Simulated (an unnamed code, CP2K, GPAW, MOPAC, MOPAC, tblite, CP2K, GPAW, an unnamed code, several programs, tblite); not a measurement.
# What cheap methods get right for Ga2AsP

Ga2AsP is computed with 11 methods, up to r2SCAN.

Method: no spin polarisation, static lattice; gaps from single points on the cell relaxed beforehand with r²SCAN, in MOPAC, tblite, CP2K, GPAW, the unnamed code (versions at each run).

## Step 1: The starting structure

The structure is trigonal, space group P3m1 (No. 156). Conventional cell: a = 3.918 Å, b = 3.918 Å, c = 6.459 Å, α = 90.00°, β = 90.00°, γ = 120.00°. P (site symmetry 3m) is surrounded by 4 Ga at 2.37 to 2.39 Å. Around As (site symmetry 3m) lie 4 Ga at 2.42 to 2.46 Å. Ga (site symmetry 3m) is surrounded by 1 P at 2.37 Å and 3 As at 2.42 Å. Ga (site symmetry 3m) has 3 P at 2.39 Å and 1 As at 2.46 Å as nearest neighbours.

Structure file:

```
P As Ga
1.0
     3.91839    0.00000    0.00000
    -1.95919    3.39343    0.00000
     0.00000    0.00000    6.45881
P As Ga
1 1 2
Direct
  0.66667 0.33333 0.99987
  0.33333 0.66667 0.49884
  0.66667 0.33333 0.63292
  0.33333 0.66667 0.11837
```

The structure type (ordered alloy on wurtzite lattice) is imposed and need not be the compound's stable one.

## Step 2: PM7 (semi-empirical, MOPAC 23.2.5)

The gap of PM6 and PM7 is a difference of Hartree-Fock-like orbital energies, with no screening; it often comes out too large, and it hangs on the parameters.

Contents of run.mop:

```
PM7 1SCF GRADIENTS AUX(PRECISION=6) THREADS=1
crystal as a cluster of 3x3x2 conventional cells

P 1.959195 1 1.131142 1 12.916772 1
As -0.000000 1 2.262283 1 3.221920 1
Ga 1.959195 1 1.131142 1 4.087903 1
Ga -0.000000 1 2.262283 1 0.764551 1
P 1.959195 1 1.131142 1 6.457958 1
As -0.000000 1 2.262283 1 9.680735 1
Ga 1.959195 1 1.131142 1 10.546718 1
Ga -0.000000 1 2.262283 1 7.223365 1
P -0.000000 1 4.524567 1 12.916772 1
As -1.959195 1 5.655708 1 3.221920 1
Ga -0.000000 1 4.524567 1 4.087903 1
Ga -1.959195 1 5.655708 1 0.764551 1
P -0.000000 1 4.524567 1 6.457958 1
As -1.959195 1 5.655708 1 9.680735 1
Ga -0.000000 1 4.524567 1 10.546718 1
Ga -1.959195 1 5.655708 1 7.223365 1
P -1.959195 1 7.917992 1 12.916772 1
As -3.918390 1 9.049134 1 3.221920 1
Ga -1.959195 1 7.917992 1 4.087903 1
Ga -3.918390 1 9.049134 1 0.764551 1
P -1.959195 1 7.917992 1 6.457958 1
As -3.918390 1 9.049134 1 9.680735 1
Ga -1.959195 1 7.917992 1 10.546718 1
Ga -3.918390 1 9.049134 1 7.223365 1
P 5.877585 1 1.131142 1 12.916772 1
As 3.918390 1 2.262283 1 3.221920 1
Ga 5.877585 1 1.131142 1 4.087903 1
Ga 3.918390 1 2.262283 1 0.764551 1
P 5.877585 1 1.131142 1 6.457958 1
As 3.918390 1 2.262283 1 9.680735 1
Ga 5.877585 1 1.131142 1 10.546718 1
Ga 3.918390 1 2.262283 1 7.223365 1
P 3.918390 1 4.524567 1 12.916772 1
As 1.959195 1 5.655708 1 3.221920 1
Ga 3.918390 1 4.524567 1 4.087903 1
Ga 1.959195 1 5.655708 1 0.764551 1
P 3.918390 1 4.524567 1 6.457958 1
As 1.959195 1 5.655708 1 9.680735 1
Ga 3.918390 1 4.524567 1 10.546718 1
Ga 1.959195 1 5.655708 1 7.223365 1
P 1.959195 1 7.917992 1 12.916772 1
As -0.000000 1 9.049134 1 3.221920 1
Ga 1.959195 1 7.917992 1 4.087903 1
Ga -0.000000 1 9.049134 1 0.764551 1
P 1.959195 1 7.917992 1 6.457958 1
As -0.000000 1 9.049134 1 9.680735 1
Ga 1.959195 1 7.917992 1 10.546718 1
Ga -0.000000 1 9.049134 1 7.223365 1
P 9.795974 1 1.131142 1 12.916772 1
As 7.836780 1 2.262283 1 3.221920 1
Ga 9.795974 1 1.131142 1 4.087903 1
Ga 7.836780 1 2.262283 1 0.764551 1
P 9.795974 1 1.131142 1 6.457958 1
As 7.836780 1 2.262283 1 9.680735 1
Ga 9.795974 1 1.131142 1 10.546718 1
Ga 7.836780 1 2.262283 1 7.223365 1
P 7.836780 1 4.524567 1 12.916772 1
As 5.877585 1 5.655708 1 3.221920 1
Ga 7.836780 1 4.524567 1 4.087903 1
Ga 5.877585 1 5.655708 1 0.764551 1
P 7.836780 1 4.524567 1 6.457958 1
As 5.877585 1 5.655708 1 9.680735 1
Ga 7.836780 1 4.524567 1 10.546718 1
Ga 5.877585 1 5.655708 1 7.223365 1
P 5.877585 1 7.917992 1 12.916772 1
As 3.918390 1 9.049134 1 3.221920 1
Ga 5.877585 1 7.917992 1 4.087903 1
Ga 3.918390 1 9.049134 1 0.764551 1
P 5.877585 1 7.917992 1 6.457958 1
As 3.918390 1 9.049134 1 9.680735 1
Ga 5.877585 1 7.917992 1 10.546718 1
Ga 3.918390 1 9.049134 1 7.223365 1
Tv 11.755169 1 0.000000 1 0.000000 1
Tv -5.877585 1 10.180275 1 0.000000 1
Tv 0.000000 1 0.000000 1 12.917628 1
```

Started as:

```
$ mopac run.mop
```

The program printed:

```text
be used
 *  1SCF       - DO 1 SCF AND THEN STOP
 *  THREADS=1  - MULTI-THREADING NOT USED
 *  T=         - A TIME OF 172800.0 SECONDS REQUESTED
 *  DUMP=N     - RESTART FILE WRITTEN EVERY 7200.0 SECONDS REQUESTED
 *  AUX        - OUTPUT AUXILIARY INFORMATION
 *  GRADIENTS  - ALL GRADIENTS TO BE PRINTED
 *******************************************************************************
PM7 1SCF GRADIENTS AUX(PRECISION=6) THREADS=1
 crystal as a cluster of 3x3x2 conventional cells

   ATOM   CHEMICAL          X               Y               Z
  NUMBER   SYMBOL      (ANGSTROMS)     (ANGSTROMS)     (ANGSTROMS)

     1       P          1.95919500  *   1.13114200  *  12.91677200  *
     2      As         -0.00000000  *   2.26228300  *   3.22192000  *
     3      Ga          1.95919500  *   1.13114200  *   4.08790300  *
[... 71 lines of this table left out ...]
    75      Tv          0.00000000  *   0.00000000  *  12.91762800  *

                   THE SYSTEM IS A SOLID

                UNIT CELL TRANSLATION VECTORS

              X                Y              Z
    T1 =    11.7551690      0.0000000      0.0000000
    T2 =    -5.8775850     10.1802750      0.0000000
    T3 =     0.0000000      0.0000000     12.9176280

          CARTESIAN COORDINATES

    NO.       ATOM           X           Y           Z

     1         P          1.9592      1.1311     12.9168
     2        As         -0.0000      2.2623      3.2219
     3        Ga          1.9592      1.1311      4.0879
[... 68 lines of this table left out ...]
    72        Ga          3.9184      9.0491      7.2234

 General Reference for PM7:
 "Optimization of Parameters for Semiempirical Methods VI: More Modifications to the
 NDDO Approximations and Re-optimization of Parameters", J. J. P. Stewart, J. Mol. Mod., 1:32, 19 (2013)

           Empirical Formula: P18 As18 Ga36  =    72 atoms

      RHF CALCULATION, NO. OF DOUBLY OCCUPIED LEVELS = 144

                   THE SYSTEM IS A SOLID

                UNIT CELL TRANSLATION VECTORS

              X                Y              Z
    T1 =    11.7551690      0.0000000      0.0000000
    T2 =    -5.8775850     10.1802750      0.0000000
    T3 =     0.0000000      0.0000000     12.9176280

 -------------------------------------------------------------------------------
 PM7 1SCF GRADIENTS AUX(PRECISION=6) THREADS=1
 crystal as a cluster of 3x3x2 conventional cells

     1SCF WAS SPECIFIED, SO BFGS WAS NOT USED
     SCF FIELD WAS ACHIEVED

                              PM7 CALCULATION
                                                       MOPAC v23.2.5 Linux

          FINAL HEAT OF FORMATION =        879.39949 KCAL/MOL =    3679.40745 KJ/MOL
          H.o.F. per unit cell    =         48.85553 KCAL, for 18 unit cells, unit cell = P1 As1 Ga2

          GRADIENT NORM           =       1852.52742          =       218.32246 PER ATOM
          IONIZATION POTENTIAL    =          9.822594 EV
          HOMO LUMO ENERGIES (EV) =         -9.823 -4.098
          NO. OF FILLED LEVELS    =        144
          MOLECULAR WEIGHT        =       4416.5765         POINT GROUP:  Cs

          VOLUME OF UNIT CELL     =       1545.864 CUBIC ANGSTROMS

          DENSITY                 =          4.744 GRAMS/CC
                              A   =         11.755 ANGSTROMS
                              B   =         11.755 ANGSTROMS
                              C   =         12.918 ANGSTROMS
                            ALPHA =         90.000 DEGREES
                            BETA  =         90.000 DEGREES
                            GAMMA =        120.000 DEGREES

[... 24 lines left out ...]
       FINAL  POINT  AND  DERIVATIVES
[... 201 lines left out ...]
    200         67 Ga    CARTESIAN Y     7.917992     -0.001931  KCAL/ANGSTROM
    201         67 Ga    CARTESIAN Z     4.087903    141.771589  KCAL/ANGSTROM
    202         68 Ga    CARTESIAN X     3.918390     -0.008761  KCAL/ANGSTROM
    203         68 Ga    CARTESIAN Y     9.049134     -0.015277  KCAL/ANGSTROM
    204         68 Ga    CARTESIAN Z     0.764551   -152.325375  KCAL/ANGSTROM
    205         69  P    CARTESIAN X     5.877585     -0.041164  KCAL/ANGSTROM
    206         69  P    CARTESIAN Y     7.917992     -0.033109  KCAL/ANGSTROM
    207         69  P    CARTESIAN Z     6.457958      9.686815  KCAL/ANGSTROM
    208         70 As    CARTESIAN X     3.918390     -0.020519  KCAL/ANGSTROM
    209         70 As    CARTESIAN Y     9.049134     -0.040239  KCAL/ANGSTROM
    210         70 As    CARTESIAN Z     9.680735      0.867167  KCAL/ANGSTROM
    211         71 Ga    CARTESIAN X     5.877585      0.007836  KCAL/ANGSTROM
    212         71 Ga    CARTESIAN Y     7.917992     -0.002008  KCAL/ANGSTROM
    213         71 Ga    CARTESIAN Z    10.546718    141.771366  KCAL/ANGSTROM
    214         72 Ga    CARTESIAN X     3.918390     -0.008226  KCAL/ANGSTROM
    215         72 Ga    CARTESIAN Y     9.049134     -0.015351  KCAL/ANGSTROM
    216         72 Ga    CARTESIAN Z     7.223365   -152.325970  KCAL/ANGSTROM
    217         73 Tv    CARTESIAN X    11.755169   -586.410400  KCAL/ANGSTROM
    218         73 Tv    CARTESIAN Y     0.000000   -338.484394  KCAL/ANGSTROM
    219         73 Tv    CARTESIAN Z     0.000000   -302.861429  KCAL/ANGSTROM
    220         74 Tv    CARTESIAN X    -5.877585     -0.020266  KCAL/ANGSTROM
    221         74 Tv    CARTESIAN Y    10.180275   -677.173733  KCAL/ANGSTROM
    222         74 Tv    CARTESIAN Z     0.000000    302.866649  KCAL/ANGSTROM
    223         75 Tv    CARTESIAN X     0.000000      0.109818  KCAL/ANGSTROM
    224         75 Tv    CARTESIAN Y     0.000000     -0.092730  KCAL/ANGSTROM
    225         75 Tv    CARTESIAN Z    12.917628  -1245.081009  KCAL/ANGSTROM

   ATOM   CHEMICAL          X               Y               Z
  NUMBER   SYMBOL      (ANGSTROMS)     (ANGSTROMS)     (ANGSTROMS)

     1       P          1.95919500  *   1.13114200  *  12.91677200  *
     2      As         -0.00000000  *   2.26228300  *   3.22192000  *
     3      Ga          1.95919500  *   1.13114200  *   4.08790300  *
[... 71 lines of this table left out ...]
    75      Tv          0.00000000  *   0.00000000  *  12.91762800  *

                             CARTESIAN COORDINATES

   1    P        1.959195000     1.131142000    12.916772000
   2   As       -0.000000000     2.262283000     3.221920000
   3   Ga        1.959195000     1.131142000     4.087903000
[... 68 lines of this table left out ...]
  72   Ga        3.918390000     9.049134000     7.223365000

           Empirical Formula: P18 As18 Ga36  =    72 atoms

                  EIGENVALUES
 -52.03191 -51.02739 -48.91436 -48.91394 -48.91370 -48.91289 -48.91231 -48.91227
 -48.72192 -48.72144 -48.72120 -48.72032 -48.71970 -48.71965 -46.56729 -46.56696
 -46.27272 -46.27241 -27.33501 -27.33446 -26.81149 -26.65535 -26.65449 -26.65415
[... 55 lines of this table left out ...]
 111.40197 111.40199 111.40206 111.40207

              NET ATOMIC CHARGES AND DIPOLE CONTRIBUTIONS

  ATOM NO.   TYPE          CHARGE      No. of ELECS.   s-Pop       p-Pop       d-Pop
    1          P          -0.688376        5.6884     1.71432     3.89417     0.07989
    2         As           0.328277        4.6717     1.38374     3.16087     0.12711
    3         Ga           0.036382        2.9636     0.99797     1.96565
[... 68 lines of this table left out ...]
   72         Ga           0.323886        2.6761     0.97114     1.70498

          ATOMIC ORBITAL ELECTRON POPULATIONS

     Atom    s        px        py        pz      x^2-y^2     xz        z^2       yz        xy
    1  P   1.71432   1.28332   1.28325   1.32759   0.01498   0.01571   0.01851   0.01571   0.01498
    2 As   1.38374   1.07243   1.07236   1.01608   0.03339   0.01287   0.03456   0.01287   0.03343
    3 Ga   0.99797   0.72932   0.72899   0.50734
[... 68 lines of this table left out ...]
   72 Ga   0.97114   0.51590   0.51590   0.67317

 **********************
 *                    *
 * JOB ENDED NORMALLY *
 *                    *
 **********************

 == MOPAC DONE ==
```

Gap 5.73 eV. The 72 atoms of the cluster fold only a few k-points onto the zone centre, so gap and energy may not be converged in the cluster's size.

Further single points at scaled volumes (the reference cell, shape and fractional coordinates held; logs not shown):

| volume (Å³/atom) | energy (meV/atom, from the lowest) |
| --- | --- |
| 18.89 | 977.8 |
| 20.18 | 562.8 |
| 21.47 | 282.9 |
| 22.76 | 103.3 |
| 24.05 | 0.0 |

The lowest point lies at the end of the range, so no fit is made.

## Step 3: GFN2-xTB (tight binding, tblite 0.8.0)

Contents of run.py:

```python
import json
from ase import Atoms
from ase.build import make_supercell
from ase.units import Bohr, GPa, Hartree
from tblite.interface import Calculator

atoms = Atoms(['P', 'As', 'Ga', 'Ga'],
              cell=[[3.91839, 0.0, 0.0], [-1.959195, 3.393425, 0.0], [0.0, 0.0, 6.458814]],
              scaled_positions=[[0.666667, 0.333333, -0.000133], [0.333333, 0.666667, 0.498841], [0.666667, 0.333333, 0.632919], [0.333333, 0.666667, 0.118373]],
              pbc=True)
cluster = make_supercell(atoms, [[3, 0, 0], [0, 3, 0], [0, 0, 2]])
calc = Calculator('GFN2-xTB', cluster.numbers, cluster.positions / Bohr, lattice=cluster.cell[:] / Bohr, periodic=cluster.pbc)
calc.set('temperature', 0.02 / Hartree)
calc.set('max-iter', 150)
res = calc.singlepoint()
levels = res.get('orbital-energies') * Hartree
nv = round(res.get('orbital-occupations').sum() / 2)
cells = len(cluster) // len(atoms)
out = {'energy_per_cell': res.get('energy') * Hartree / cells, 'homo': levels[nv - 1], 'lumo': levels[nv],
       'stress': (-res.get('virial') * Hartree / cluster.get_volume() / GPa).tolist(), 'charges': res.get('charges')[:len(atoms)].tolist(), 'electrons': 2 * nv / cells}
json.dump(out, open('results.json', 'w'))
for key, value in out.items():
    print(key, value)
```

Started as:

```
$ python run.py
```

The program printed:

```text
------------------------------------------------------------
  cycle        total energy    energy error   density error
------------------------------------------------------------
      1     -128.6542863082  -1.2920978E+02   2.8442529E-01
      2     -131.9606541795  -3.3063679E+00   2.3240195E-01
      3     -132.3518499136  -3.9119573E-01   1.3634284E-01
      4     -132.3242247404   2.7625173E-02   1.0988932E-01
      5     -132.3620711173  -3.7846377E-02   5.5836243E-02
      6     -132.3655589512  -3.4878339E-03   5.5899123E-02
      7     -132.3668261567  -1.2672055E-03   4.5540966E-02
      8     -132.3455662630   2.1259894E-02   3.9965109E-02
      9     -132.3707725864  -2.5206323E-02   2.1011992E-02
     10     -132.3716102396  -8.3765325E-04   4.7157133E-03
     11     -132.3718434575  -2.3321790E-04   2.2003127E-03
     12     -132.3719005326  -5.7075069E-05   4.9610195E-04
     13     -132.3719025078  -1.9752101E-06   4.7792565E-04
     14     -132.3719096743  -7.1664444E-06   2.6761827E-04
     15     -132.3719107054  -1.0311398E-06   2.0597654E-04
     16     -132.3719092837   1.4216888E-06   1.7273415E-04
     17     -132.3719107524  -1.4686775E-06   1.0126043E-04
     18     -132.3719108283  -7.5961196E-08   5.3894116E-05
     19     -132.3719108493  -2.0960812E-08   3.0715860E-05
     20     -132.3719108764  -2.7069689E-08   4.6034697E-06
------------------------------------------------------------

energy_per_cell -200.11239809112473
homo -8.607696192942067
lumo -6.451460634992085
stress [[10.334444502419332, 0.0001348099121139687, -3.882982111879141e-05], [0.00013480991211399385, 10.334599072525918, 1.9993631969619587e-05], [-3.882982111881894e-05, 1.9993631969547812e-05, 8.210120930326868]]
charges [-0.2503127833189196, 0.03425826277557115, 0.07362473390634089, 0.14241305765606604]
electrons 16.0
```

Gap 2.16 eV; pressure 9.6 GPa. The 72 atoms of the cluster fold only a few k-points onto the zone centre, so gap and energy may not be converged in the cluster's size.

Further single points at scaled volumes (the reference cell, shape and fractional coordinates held; logs not shown):

| volume (Å³/atom) | energy (meV/atom, from the lowest) |
| --- | --- |
| 18.89 | 338.5 |
| 20.18 | 185.3 |
| 21.47 | 87.6 |
| 22.76 | 29.5 |
| 24.05 | 0.0 |

The lowest point lies at the end of the range, so no fit is made.

## Step 4: PBE/DZVP (small basis, CP2K 2026.2)

A small atomic basis brings errors of its own in gap and pressure, and the grid adds noise to the pressure.

Contents of run.inp:

```
&GLOBAL
 PROJECT run
 RUN_TYPE ENERGY_FORCE
 PRINT_LEVEL LOW
&END GLOBAL
&FORCE_EVAL
 METHOD QS
 STRESS_TENSOR ANALYTICAL
 &DFT
  BASIS_SET_FILE_NAME BASIS_MOLOPT
  POTENTIAL_FILE_NAME GTH_POTENTIALS
  &QS
   EXTRAPOLATION USE_GUESS
  &END QS
  &MGRID
   CUTOFF 500
   REL_CUTOFF 50
  &END MGRID
  &XC
   &XC_FUNCTIONAL PBE
   &END XC_FUNCTIONAL
  &END XC
  &KPOINTS
   SCHEME MONKHORST-PACK 5 5 5
   SYMMETRY F
   FULL_GRID F
  &END KPOINTS
  &SCF
   ADDED_MOS 10
   EPS_SCF 1e-6
   MAX_SCF 80
   &DIAGONALIZATION
   &END DIAGONALIZATION
   &MIXING
    METHOD BROYDEN_MIXING
    ALPHA 0.3
   &END MIXING
   &SMEAR
    METHOD FERMI_DIRAC
    ELECTRONIC_TEMPERATURE [K] 232
   &END SMEAR
   &PRINT
    &ITERATION_INFO
    &END ITERATION_INFO
   &END PRINT
  &END SCF
  &PRINT
   &BAND_STRUCTURE
    FILE_NAME bands.bs
    ADDED_MOS 6
    &KPOINT_SET
     UNITS B_VECTOR
     SPECIAL_POINT 0.00000000 0.00000000 0.00000000
     NPOINTS 0
    &END KPOINT_SET
    &KPOINT_SET
     UNITS B_VECTOR
     SPECIAL_POINT 0.50000000 0.00000000 0.00000000
     NPOINTS 0
    &END KPOINT_SET
    &KPOINT_SET
     UNITS B_VECTOR
     SPECIAL_POINT 0.33333333 0.33333333 0.00000000
     NPOINTS 0
    &END KPOINT_SET
    &KPOINT_SET
     UNITS B_VECTOR
     SPECIAL_POINT 0.00000000 0.00000000 0.50000000
     NPOINTS 0
    &END KPOINT_SET
    &KPOINT_SET
     UNITS B_VECTOR
     SPECIAL_POINT 0.50000000 0.00000000 0.50000000
     NPOINTS 0
    &END KPOINT_SET
    &KPOINT_SET
     UNITS B_VECTOR
     SPECIAL_POINT 0.33333333 0.33333333 0.50000000
     NPOINTS 0
    &END KPOINT_SET
    &KPOINT_SET
     UNITS B_VECTOR
     SPECIAL_POINT 0.25000000 0.00000000 0.00000000
     NPOINTS 0
    &END KPOINT_SET
    &KPOINT_SET
     UNITS B_VECTOR
     SPECIAL_POINT 0.00000000 0.25000000 0.00000000
     NPOINTS 0
    &END KPOINT_SET
    &KPOINT_SET
     UNITS B_VECTOR
     SPECIAL_POINT 0.00000000 0.00000000 0.25000000
     NPOINTS 0
    &END KPOINT_SET
    &KPOINT_SET
     UNITS B_VECTOR
     SPECIAL_POINT 0.25000000 0.25000000 0.00000000
     NPOINTS 0
    &END KPOINT_SET
    &KPOINT_SET
     UNITS B_VECTOR
     SPECIAL_POINT 0.25000000 0.00000000 0.25000000
     NPOINTS 0
    &END KPOINT_SET
    &KPOINT_SET
     UNITS B_VECTOR
     SPECIAL_POINT 0.00000000 0.25000000 0.25000000
     NPOINTS 0
    &END KPOINT_SET
    &KPOINT_SET
     UNITS B_VECTOR
     SPECIAL_POINT 0.25000000 0.25000000 0.25000000
     NPOINTS 0
    &END KPOINT_SET
   &END BAND_STRUCTURE
  &END PRINT
 &END DFT
 &SUBSYS
  &CELL
   A 3.91838977 0.00000000 0.00000000
   B -1.95919488 3.39342508 0.00000000
   C 0.00000000 0.00000000 6.45881423
  &END CELL
  &COORD
   SCALED
   P 0.66666667 0.33333333 -0.00013263
   As 0.33333333 0.66666667 0.49884084
   Ga 0.66666667 0.33333333 0.63291856
   Ga 0.33333333 0.66666667 0.11837322
  &END COORD
  &KIND P
   BASIS_SET DZVP-MOLOPT-SR-GTH
   POTENTIAL GTH-PBE
  &END KIND
  &KIND As
   BASIS_SET DZVP-MOLOPT-SR-GTH
   POTENTIAL GTH-PBE
  &END KIND
  &KIND Ga
   BASIS_SET DZVP-MOLOPT-SR-GTH
   POTENTIAL GTH-PBE
  &END KIND
 &END SUBSYS
 &PRINT
  &STRESS_TENSOR
  &END STRESS_TENSOR
  &FORCES
  &END FORCES
 &END PRINT
&END FORCE_EVAL
```

Started as:

```
$ cp2k.psmp -i run.inp
```

The program printed, cut to the lines that bear on the results:

```text
[...]
 CP2K| version string:                                       CP2K version 2026.2
[...]
                             - Atoms:                                          4
[...]
                             - Spherical basis functions:                     76
[...]
 Number of electrons:                                                         36
[...]
     1 NoMix/Diag. 0.30E+00     1.31269806      -162.3369086194 -1.62E+02
[...]
    13 Broy./Diag. 0.30E+00     0.00000067      -162.1270493882 -4.47E-06
  *** SCF run converged in    13 steps ***
[...]
  Overlap energy of the core charge distribution:               0.00000000774406
  Self energy of the core charge distribution:               -224.55094554967457
  Core Hamiltonian energy:                                     65.14248254195014
  Hartree energy:                                              20.99928496991481
  Exchange-correlation energy:                                -23.71787135809769
  Electronic entropic energy:                                  -0.00000000000042
  Fermi energy:                                                 0.18631619657589
  Total energy:                                              -162.12704938816367
  Total energy (extrapolated to T->0):                       -162.12704938816347
[...]
 ENERGY| Total FORCE_EVAL ( QS ) energy [hartree]           -162.127044072237481
 FORCES| Atomic forces [hartree/bohr]
 FORCES|   Atom     x               y               z               |f|
 FORCES|      1  1.55181520E-05 -8.95453955E-06  1.64292993E-04   1.65267010E-04
 FORCES|      2 -1.40263515E-05  8.10567591E-06 -6.06833590E-04   6.07049789E-04
 FORCES|      3 -1.50635538E-06  8.62181814E-07  1.73546407E-03   1.73546494E-03
 FORCES|      4  4.54868475E-07 -2.67533253E-07 -4.04885410E-03   4.04885413E-03
 FORCES| Sum     4.40313568E-07 -2.54215080E-07 -2.75593063E-03
 FORCES| Total atomic force                                       2.75593067E-03
[...]
```

Wall time 20 s (2 threads of Arm Neoverse V1, shared host); peak memory 0.36 GiB.

Gap 0.86 eV; pressure 3.4 GPa.

Further single points at scaled volumes (the reference cell, shape and fractional coordinates held; logs not shown):

| volume (Å³/atom) | energy (meV/atom, from the lowest) |
| --- | --- |
| 18.89 | 164.6 |
| 20.18 | 59.0 |
| 21.47 | 9.3 |
| 22.76 | 0.0 |
| 24.05 | 18.3 |

A third-order Birch-Murnaghan fit gives V₀ = 22.49 Å³ an atom and B₀ = 65 GPa, with shape and fractional coordinates held.

(Continued in part 2 of 2.)
